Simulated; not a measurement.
Input

```yaml
crystal:
  lattice:
    - [2.4430857782, 0.0, 0.0]
    - [0.0, 2.4430857782, 0.0]
    - [0.0, 0.0, 3.4532984731]
  atoms:
    - { symbol: Co, position: [0.0, 0.0, 0.0], spin: -1.666, spin_axis: [0, 0, 1] }
    - { symbol: Co, position: [0.5, 0.5, 0.5], spin: -1.666, spin_axis: [0, 0, 1] }
hamiltonian:
  xc: pbe
  pseudopotentials:
    kind: paw_fr
    paw:
      Co: "pseudopotentials/Co.paw"
basis:
  ecutwfc: 420
  fft_grid_basis: typed
kpoints:
  mp_grid: { grid: [13, 13, 9], shift: [0, 0, 0] }
magnetization:
  noncollinear: true
  spin_orbit: true
scf:
  occupations: { method: fermi_dirac, width: 0.05 }
```

Terminal output

```
Engine: dft, x86_64-unknown-linux-gnu
Pseudopotentials: kind: paw_fr
Pseudopotential: Co, paw_fr, valence charge 17, recommended cutoff 420 eV (normal) 
Functional definition: PBE
  parameter kappa = 0.804
  parameter beta = 0.06672455060314922
  exchange = pbe_x(kappa = kappa, mu = beta*pi^2/3)
  correlation = pbe_c(beta = beta)
Crystal: 2 atoms, lattice volume = 20.612 Å³
Basis set: ecut = 420 eV, 387 PW (Γ)
Bands: 42, of which v1, the nominal top of the filled ones, is band 34 counted from 1 (33 counted from 0)
Symmetry: 16 space group operations + 16 with time reversal
Magnetic group: BNS 139.537 (UNI 1197), of the structure as read, at distance tolerance 2.7e-5 Å
k-points: 140 of 1521 (time reversal used)
Projection manifold: j_resolved (fully-relativistic pseudo-atomic orbitals)
Non-local potential: Co, projectors of the file, l = 0: 3, l = 1: 4, l = 2: 6, l = 3: 2
PAW form: soft (Blöchl's): semilocal exchange-correlation on the pseudo side does not see the compensation charge
PAW one-centre angular grid: Co, 590 points (default); XC on 64 Gauss nodes
Initial density: superposition of atomic densities (chi_scale 0.1, normalization cell)
Starting moments: Σ|m| = 3.332 μB on 2 of 2 sites
Initial wavefunctions: pseudopotential atomic-orbital guess
Functional: x = pbe(κ = 0.804, μ = 0.2195149727645171), c = pbe(β = 0.06672455060314922)
iter 1 solved again at ethr=9.25e-4 eV; its pass at ethr=3.10e-3 eV (dr2=3.14e-1 eV) is discarded
SCF iter   1: F=—  HF=-10252.642124 eV  |F-HF|=—  |Δ(HF+E_count)|=         —  Δρ=6.92e-2  dr2=3.32e-1  dr2_m=2.26e-1  ethr=9.25e-4  |M|=3.13e0 ∫|m|=3.18e0 μB  |m|>n=0.0e0 m-floor=0.0e0 τ_xc=0.0e0 mc-row=0.0e0  β_m=1.00  ⟨swp⟩=1.1  Hψ=36085  notcnv=0
eigensolver tolerance schedule calibrated: the retry pair's looser diagonalisation under-reported the residual by θ = 0.05 (0.10/decade); ethr = c·dr2/N_el runs at the constant in force after the calibration composes with the one it found (an armed cap, an earlier calibration), c = 9.9e-2
SCF iter   2: F=—  HF=-10252.619624 eV  |F-HF|=—  |Δ(HF+E_count)|=   2.25e-2  Δρ=2.21e-2  dr2=5.24e-2  dr2_m=2.32e-2  ethr=9.25e-4  |M|=3.13e0 ∫|m|=3.30e0 μB  |m|>n=0.0e0 m-floor=0.0e0 τ_xc=3.4e-4 mc-row=0.0e0  β_m=1.00  ⟨swp⟩=2.1  Hψ=9841  notcnv=0  defer=2
SCF iter   3: F=—  HF=-10252.632601 eV  |F-HF|=—  |Δ(HF+E_count)|=   1.30e-2  Δρ=8.07e-3  dr2=4.26e-3  dr2_m=3.09e-3  ethr=1.52e-4  |M|=3.14e0 ∫|m|=3.36e0 μB  |m|>n=0.0e0 m-floor=0.0e0 τ_xc=5.6e-4 mc-row=0.0e0  β_m=1.00  ⟨swp⟩=2.0  Hψ=9949  notcnv=0  defer=72
SCF iter   4: F=—  HF=-10252.672472 eV  |F-HF|=—  |Δ(HF+E_count)|=   3.99e-2  Δρ=4.06e-3  dr2=1.63e-3  dr2_m=5.92e-4  ethr=1.24e-5  |M|=3.15e0 ∫|m|=3.39e0 μB  |m|>n=0.0e0 m-floor=0.0e0 τ_xc=7.2e-4 mc-row=0.0e0  β_m=1.00  ⟨swp⟩=2.0  Hψ=11719  notcnv=0  defer=90
SCF iter   5: F=—  HF=-10252.700174 eV  |F-HF|=—  |Δ(HF+E_count)|=   2.77e-2  Δρ=3.08e-3  dr2=9.80e-4  dr2_m=4.53e-4  ethr=4.73e-6  |M|=3.16e0 ∫|m|=3.41e0 μB  |m|>n=0.0e0 m-floor=0.0e0 τ_xc=8.4e-4 mc-row=0.0e0  β_m=1.00  ⟨swp⟩=2.0  Hψ=9341  notcnv=0  defer=90
SCF iter   6: F=—  HF=-10252.715231 eV  |F-HF|=—  |Δ(HF+E_count)|=   1.51e-2  Δρ=2.45e-3  dr2=5.97e-4  dr2_m=2.87e-4  ethr=2.84e-6  |M|=3.17e0 ∫|m|=3.42e0 μB  |m|>n=0.0e0 m-floor=0.0e0 τ_xc=9.3e-4 mc-row=0.0e0  β_m=1.00  ⟨swp⟩=2.0  Hψ=9198  notcnv=0  defer=90
SCF iter   7: F=—  HF=-10252.723956 eV  |F-HF|=—  |Δ(HF+E_count)|=   8.73e-3  Δρ=2.53e-3  dr2=7.16e-4  dr2_m=1.82e-4  ethr=1.73e-6  |M|=3.18e0 ∫|m|=3.43e0 μB  |m|>n=0.0e0 m-floor=0.0e0 τ_xc=1.0e-3 mc-row=0.0e0  β_m=0.30  ⟨swp⟩=2.0  Hψ=9969  notcnv=0  defer=90
Mixer restart at iter 7: flushing history
spin-set hold released at iteration 7 (site moments contracting): the magnetisation degrees of freedom join the quasi-Newton model from the next iteration; the mixer history was flushed
SCF iter   8: F=—  HF=-10252.729137 eV  |F-HF|=—  |Δ(HF+E_count)|=   5.18e-3  Δρ=2.64e-3  dr2=8.36e-5  dr2_m=3.31e-4  ethr=1.73e-6  |M|=3.18e0 ∫|m|=3.44e0 μB  |m|>n=0.0e0 m-floor=0.0e0 τ_xc=1.1e-3 mc-row=0.0e0  β_m=0.65  ⟨swp⟩=2.0  Hψ=10269  notcnv=0  defer=90
SCF iter   9: F=—  HF=-10252.735554 eV  |F-HF|=—  |Δ(HF+E_count)|=   6.42e-3  Δρ=5.13e-3  dr2=2.76e-3  dr2_m=2.58e-4  ethr=2.42e-7  |M|=3.20e0 ∫|m|=3.47e0 μB  |m|>n=0.0e0 m-floor=0.0e0 τ_xc=1.2e-3 mc-row=0.0e0  β_m=0.54  ⟨swp⟩=3.0  Hψ=13252  notcnv=0  defer=90
SCF iter  10: F=—  HF=-10252.734949 eV  |F-HF|=—  |Δ(HF+E_count)|=   6.05e-4  Δρ=2.08e-3  dr2=2.95e-4  dr2_m=2.04e-4  ethr=2.42e-7  |M|=3.20e0 ∫|m|=3.47e0 μB  |m|>n=0.0e0 m-floor=0.0e0 τ_xc=1.3e-3 mc-row=0.0e0  β_m=0.67  ⟨swp⟩=3.0  Hψ=13271  notcnv=0  defer=90
SCF iter  11: F=—  HF=-10252.734964 eV  |F-HF|=—  |Δ(HF+E_count)|=   1.49e-5  Δρ=4.53e-4  dr2=4.11e-6  dr2_m=9.70e-6  ethr=2.42e-7  |M|=3.21e0 ∫|m|=3.47e0 μB  |m|>n=0.0e0 m-floor=0.0e0 τ_xc=1.3e-3 mc-row=0.0e0  β_m=0.84  ⟨swp⟩=2.0  Hψ=10986  notcnv=0  defer=87
SCF iter  12: F=—  HF=-10252.734968 eV  |F-HF|=—  |Δ(HF+E_count)|=   3.80e-6  Δρ=5.68e-5  dr2=2.42e-8  dr2_m=1.53e-7  ethr=2.90e-10  |M|=3.21e0 ∫|m|=3.48e0 μB  |m|>n=0.0e0 m-floor=0.0e0 τ_xc=1.3e-3 mc-row=0.0e0  β_m=0.92  ⟨swp⟩=2.0  Hψ=18327  notcnv=0
SCF iter  13: F=-10252.734968 eV  HF=-10252.734968 eV  |F-HF|=3.55e-10  |Δ(HF+E_count)|=   1.34e-7  Δρ=9.12e-6  dr2=3.87e-9  dr2_m=3.21e-9  ethr=7.03e-11  |M|=3.21e0 ∫|m|=3.48e0 μB  |m|>n=0.0e0 m-floor=0.0e0 τ_xc=1.3e-3 mc-row=0.0e0  ⟨swp⟩=3.0  Hψ=13122  notcnv=0
SCF 1 converged in 13 iterations: F = -10252.734968 eV  dr2 = 3.87e-9
SCF converged after 13 iterations
Magnetization: |M| = 3.2055 μB,  M = (-0.0000, +0.0000, -3.2055) μB
Absolute magnetization: 3.4769 μB (∫|m|, with the PAW one-centre terms)
  site 0: m = (+0.0000, +0.0000, -1.6651) μB, |m| = 1.6651 μB  (R = 1.01 Å)
  site 1: m = (+0.0000, +0.0000, -1.6651) μB, |m| = 1.6651 μB  (R = 1.01 Å)
Free energy (F): -10252.734968 eV
Harris-Foulkes:  -10252.734968 eV  (|F-HF|=3.55e-10)
Internal energy: -10252.716864 eV  (E = F + TS)
E sigma→0 (E₀):  -10252.725916 eV
Entropy (-TS):   -0.018104 eV (-9.052 meV/atom)
Fermi energy:    19.980550 eV
--- Per-component energies (eV) ---
  E_band       = -450.156306
  E_kinetic    = 910.612350
  E_local      = -5516.629390  (includes V_loc(G=0)·N_el)
  E_nonlocal   = 907.904833
  E_hartree    = 2318.882789
  E_xc         = -319.240912
  E_vxc        = -412.053241  (∫ρ·V_xc dr)
  E_paw        = -3030.987760  (= ΣΔE_a)
  E_vpaw       = -977.759312  (= ΣTr[D̂ρ^β])
  E_aug_tail   = 0.000136  (compensation charges beyond the density's cutoff)
  E_ewald      = -5523.258909
  E_smearing   = -0.018104  (= −TS)
  E_closure    = -0.000000  (closes the sum)
  Σ components = -10252.734968   (vs F -10252.734968, Δ=0.00e0)
```

Launched by

```sh
dft run input.yaml --threads 1 --pin off --max-ram 3584MiB --backend cpu --events-out ev --progress --plain --runs-dir out
```

On 1 thread of Intel(R) Xeon(R) Platinum 8259CL CPU @ 2.50GHz (Skylake/Cascade Lake) (shared host) this took about 52 s of wall time and 52 s of CPU time.
